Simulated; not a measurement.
**NbAs (rocksalt type): a single-point run**

Wanted: a converged single-point run for NbAs (rocksalt type), and a check of what comes out. The structure is shown as the input types it.

Computed with an electronic-structure code (DFT, LDA, all-electron PAW with datasets made for the crystal, scalar-relativistic, unless a step's input says otherwise).

1 further run of the same task is left out (for a known fault of the program). Runs told in other sessions of the task aren't counted.

### Step 1. The structure to begin with

The structure is cubic, space group Fm-3m (No. 225). The conventional cell has a = 5.179 Å, b = 5.179 Å, c = 5.179 Å, α = 90.00°, β = 90.00°, γ = 90.00°. Nb (site symmetry m-3m) has 6 As at 2.59 Å in its first shell of neighbours. Around As (site symmetry m-3m) lie 6 Nb at 2.59 Å.

As a file:

```xyz
2
Lattice="0.0000 2.5896 2.5896 2.5896 0.0000 2.5896 2.5896 2.5896 0.0000" Properties=species:S:1:pos:R:3 pbc="T T T"
Nb    0.0000    0.0000    0.0000
As    2.5896    2.5896    2.5896
```

### Step 2. The run

Input file input.yaml:

```yaml
crystal:
  lattice:
    - [0.0, 2.5895627638, 2.5895627638]
    - [2.5895627638, 0.0, 2.5895627638]
    - [2.5895627638, 2.5895627638, 0.0]
  atoms:
    - { symbol: Nb, position: [0.0, 0.0, 0.0] }
    - { symbol: As, position: [0.5, 0.5, 0.5] }
kpoints:
  mp_grid: { grid: [14, 14, 14] }
scf:
  occupations: { method: fermi_dirac, width: 0.05 }
  max_iter: 80
hamiltonian:
  xc: lda
  pseudopotentials: { kind: all_electron, datasets: crystal }
output:
  forces: true
  stress: true
  eigenvalues: true
magnetization:
  spin_polarized: true
  initial_magnetization: 7
```

On the command line:

```console
dft run input.yaml --threads 1 --pin off --max-ram 2048MiB --backend cpu --events-out ev --progress --plain --runs-dir out
```

What happens when this is run?

This run ends as converged, with warnings (crystal datasets made, given moment on shells, seeded moment not kept). Its log warns: «where an SCF of this run starts from atoms to list the orders of its open shells, As (site 1, from 0) starts with 3.00 μB on its 4p shell ...»

In the input, magnetization.spin_polarized is true; magnetization.initial_magnetization is 7. A typed moment is only a start; here the run ends at the energy of the run without it (within 1 meV an atom), so the result stands.

No remedy is needed.

Of two timed runs behind this (inputs of 2 atoms), the shorter took 20 s of wall time and the longer 50 s, on one thread of Arm Neoverse V1. The hosts were shared, so the times are rough. The program was a development build.
